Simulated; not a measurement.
# Guessed and relaxed cells of Cd₃Cl₂

The guess for Cd₃Cl₂ was made by a generator: species swapped into a database cell of Bi2Se3 (R-3m, No. 166), with Cl on the Bi sites and Cd on the Se sites. The dimensions are guesses.

start.cif

```cif
data_structure
_symmetry_space_group_name_H-M 'R-3m:H'
_symmetry_Int_Tables_number 166
_cell_length_a 4.0186
_cell_length_b 4.0186
_cell_length_c 28.6952
_cell_angle_alpha 90.000
_cell_angle_beta 90.000
_cell_angle_gamma 120.000
_cell_volume 401.32
loop_
_atom_site_label
_atom_site_type_symbol
_atom_site_symmetry_multiplicity
_atom_site_Wyckoff_symbol
_atom_site_fract_x
_atom_site_fract_y
_atom_site_fract_z
_atom_site_occupancy
Cd1 Cd 3 a 0.00000 0.00000 0.00000 1
Cd2 Cd 6 c 0.00000 0.00000 0.21572 1
Cl1 Cl 6 c 0.33333 0.66667 0.06510 1
```

All numbers below come from DFT PBE, scalar-relativistic, plane waves, PAW. Cutoff 420 eV, Gaussian smearing, Γ-centred meshes. Cell and atoms relax first on a coarse mesh, the cell is then made exact in the group found at 0.06 to 0.08 Å, and last on a converged mesh; the steps can't lower the symmetry of their start. No spin polarisation.

end.cif

```cif
data_structure
_symmetry_space_group_name_H-M 'R-3m:H'
_symmetry_Int_Tables_number 166
_cell_length_a 3.7125
_cell_length_b 3.7125
_cell_length_c 36.0387
_cell_angle_alpha 90.000
_cell_angle_beta 90.000
_cell_angle_gamma 120.000
_cell_volume 430.16
loop_
_atom_site_label
_atom_site_type_symbol
_atom_site_symmetry_multiplicity
_atom_site_Wyckoff_symbol
_atom_site_fract_x
_atom_site_fract_y
_atom_site_fract_z
_atom_site_occupancy
Cd1 Cd 3 a 0.00000 0.00000 0.00000 1
Cd2 Cd 6 c 0.33333 0.66667 0.86291 1
Cl1 Cl 6 c 0.66667 0.33333 0.75844 1
```

The symmetry stays R-3m (No. 166). The volume per atom grows by 7.2 %, from 26.8 to 28.7 Å³. The shortest distance goes from 2.77 Å (Cd–Cl) to 2.69 Å (Cd–Cl). The ratio c/a of the conventional cell changes by a factor of 1.36.

For Cd₃Cl₂, the volume per atom is 28.7 Å³. The density is 4.7 g/cm³. The energy over the elements is −0.52 eV/atom and the gap on the 12×12×12 mesh of the 5-atom cell is 0 eV (the bands overlap slightly).

Formation energies are uncorrected and refer to the elements' standard structures at the same level (Cl₂ as a molecule).

The last run used Gaussian smearing of 0.01 eV. Weakly bound directions are ill-defined at this level, which has no dispersion term. The zero gap may come from the functional, which often closes small gaps, or the cell may be a true semimetal. The cell is a metal run without spin; a magnetic state may lie lower. Symmetry constrained the relaxation, so the result can be a saddle point. Another cell of the same search, in P-1, lies 72 meV/atom lower, so this cell isn't the stable form at this level.

Time and hardware: 3 of the runs behind this (PBE cell relaxation; inputs of 5 atoms) took 77 s to 7.2 min of wall time each, on one thread of Arm Neoverse V1. Launch command: `dft run input.yaml --threads 1 --pin off --max-ram 2560MiB --backend cpu --events-out ev --progress --plain --runs-dir out`. The hosts were shared with other jobs. The program was a development build.
